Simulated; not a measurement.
BI3: 127I nuclear quadrupole resonance

Cell: an entry of the Crystallography Open Database (COD) whose atoms were relaxed with PBE, the cell held.

```cif
data_BI3
_symmetry_space_group_name_H-M 'P6_3/m'
_symmetry_Int_Tables_number 176
_cell_length_a 6.9909
_cell_length_b 6.9909
_cell_length_c 7.3642
_cell_angle_alpha 90.000
_cell_angle_beta 90.000
_cell_angle_gamma 120.000
loop_
_atom_site_label
_atom_site_type_symbol
_atom_site_symmetry_multiplicity
_atom_site_Wyckoff_symbol
_atom_site_fract_x
_atom_site_fract_y
_atom_site_fract_z
B B 2 c 0.3333 0.6667 0.2500
I I 6 h 0.0398 0.3536 0.2500
```

One atom of each set is listed.

All values are calculated (DFT, r2SCAN, plane waves and PAW, scalar-relativistic, 500 eV cutoff, Γ-centred 5×5×4 k-points, Fermi–Dirac smearing 0.02 eV), not measured.

127I: I = 5/2, Q = -688.2 mb (year-2017 value). Static lattice, zero field.

(1) Predict the zero-field 127I lines of each site.

Answers

(1) For I = 5/2 and η = 0 the lines are 3|C_Q|/20 and twice that; η pulls their ratio below 2.

```tsv
site	atoms	V_zz (10²¹ V/m²)	C_Q (MHz)	η	line frequencies (MHz)
I	6	70.4	-1172	0.47	214.5, 337.8
```

At I V_zz points along its bond to B (within 1°).

Without spin–orbit coupling the gradients at and beside I can be off by some per cent, at some sites by more. With these PAW files V_zz is typically within 2 to 3 % of all-electron values, but misses above 10 % occur on I.

Time and hardware: the run behind this (8 atoms in its input) needed 12 s of wall time on 4 threads of Intel Xeon Platinum 8375C (Ice Lake), with a peak memory of 1.6 GiB. Launch command: `dft run input.yaml --threads 4 --pin off --max-ram 10240MiB --backend cpu --events-out ev --progress --plain --runs-dir out`. The host was shared with other jobs. The program was a development build.
